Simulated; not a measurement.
# Trial structures of Sc2TiN3: starts and ends

Method: DFT PBE, scalar-relativistic, plane waves, PAW. All cells share a 420 eV cutoff and Γ-centred k meshes spaced about 0.3 Å⁻¹ or finer (0.25 for metals, 2π included). No spin polarisation in the final relaxations.

Each guess was relaxed in cell and atoms at zero pressure, within the symmetry of its start. All energies are static (0 K, no zero-point motion). Coordination counts N atoms around Sc and Ti (those within 1.25 times the shortest such distance or 1.15 times the sum of covalent radii, 1.27 where that leaves under three).

```json
{"guess": "1", "made from": "a cell proposed by chemical analogy", "start group": "Immm", "V start (Å³/atom)": "11.7", "end group": "Immm", "V end (Å³/atom)": "10.7", "coordination at the end": "Sc 6, Ti 6", "gap on mesh (eV)": "0", "E over the lowest end (meV/atom)": "8"}
{"guess": "2", "made from": "a cell proposed by chemical analogy", "start group": "I4/mmm", "V start (Å³/atom)": "11.7", "end group": "I4/mmm", "V end (Å³/atom)": "10.8", "coordination at the end": "Sc 6, Ti 6", "gap on mesh (eV)": "0", "E over the lowest end (meV/atom)": "18"}
{"guess": "3", "made from": "a cell proposed by chemical analogy", "start group": "C2/m", "V start (Å³/atom)": "11.7", "end group": "?", "V end (Å³/atom)": "?", "coordination at the end": "?", "gap on mesh (eV)": "?", "E over the lowest end (meV/atom)": "?"}
{"guess": "4", "made from": "a cell proposed by chemical analogy", "start group": "P-3m1", "V start (Å³/atom)": "11.7", "end group": "P-3m1", "V end (Å³/atom)": "10.7", "coordination at the end": "Sc 6, Ti 6", "gap on mesh (eV)": "0", "E over the lowest end (meV/atom)": "0"}
```

Guess 3 as it starts:

```cif
data_structure
_symmetry_space_group_name_H-M 'C2/m'
_symmetry_Int_Tables_number 12
_cell_length_a 5.5621
_cell_length_b 9.6287
_cell_length_c 5.5621
_cell_angle_alpha 90.000
_cell_angle_beta 109.500
_cell_angle_gamma 90.000
_cell_volume 280.80
loop_
_atom_site_label
_atom_site_type_symbol
_atom_site_symmetry_multiplicity
_atom_site_Wyckoff_symbol
_atom_site_fract_x
_atom_site_fract_y
_atom_site_fract_z
_atom_site_occupancy
Sc1 Sc 2 c 0.00000 0.00000 0.50000 1
Sc2 Sc 4 h 0.50000 0.16400 0.50000 1
Sc3 Sc 2 b 0.50000 0.00000 0.00000 1
Ti1 Ti 4 g 0.50000 0.66700 0.00000 1
N1 N 8 j 0.24800 0.82700 0.76300 1
N2 N 4 i 0.76500 0.00000 0.76300 1
```

**Question.** Fill in the missing row: what does this guess relax into, and where does it rank?

**Answer.** It ends in Sc and Ti ordered on rock salt sites, space group C2/m (No. 12), with a = 5.396 Å, b = 9.344 Å, c = 5.409 Å, β = 109.4°, 10.7 Å³/atom and no gap; its coordination is Sc 6, Ti 6. It lies 1 meV/atom over the lowest end, within the noise of guess 4 and within the noise of guess 1. Counting N atoms around Sc and Ti, this end and the lowest (guess 4) both have Sc 6, Ti 6.

```yaml
crystal:
  lattice:
    - [2.69797, -4.67218, 0.00000]
    - [2.69797, 4.67218, 0.00000]
    - [-1.79739, 0.00000, 5.10162]
  atoms:
    - { symbol: Sc, position: [0.00000, 0.00000, 0.50000] }
    - { symbol: Sc, position: [0.33348, 0.66652, 0.50000] }
    - { symbol: Sc, position: [0.66652, 0.33348, 0.50000] }
    - { symbol: Sc, position: [0.50000, 0.50000, 0.00000] }
    - { symbol: Ti, position: [0.83366, 0.16634, 0.00000] }
    - { symbol: Ti, position: [0.16634, 0.83366, 0.00000] }
    - { symbol: N, position: [0.41970, 0.07864, 0.75998] }
    - { symbol: N, position: [0.92136, 0.58030, 0.24002] }
    - { symbol: N, position: [0.58030, 0.92136, 0.24002] }
    - { symbol: N, position: [0.07864, 0.41970, 0.75998] }
    - { symbol: N, position: [0.76154, 0.76154, 0.76075] }
    - { symbol: N, position: [0.23846, 0.23846, 0.23925] }
```

The zero of energy is the elements' standard structures at the same level (N₂ as a molecule); no fitted shifts are applied.

**Question.** Is the lowest end bound against the elements?

**Answer.** Yes: its formation energy is −1.85 eV/atom. A negative formation energy is needed for stability but isn't enough: competing phases decide.

The k mesh leaves some 4 meV/atom of noise in the energy of each metallic cell. With atoms moved at random, P-3m1, C2/m and Immm came back. Without a clear test, and held by symmetry: I4/mmm. A lower structure may well exist outside this small set. Some types were kept out of the candidates beforehand, so the set may lack a known form.

Run times: 8 of the runs behind this (PBE cell relaxation; inputs of 6 to 12 atoms) needed 10 s to 3.3 min of wall time each (median 31 s), on one thread of Intel Xeon 6975P-C (Granite Rapids). Launch command: `dft run input.yaml --threads 1 --pin off --max-ram 2560MiB --backend cpu --events-out ev --progress --plain --runs-dir out`. The hosts were shared, so the times are rough. The program was a development build.
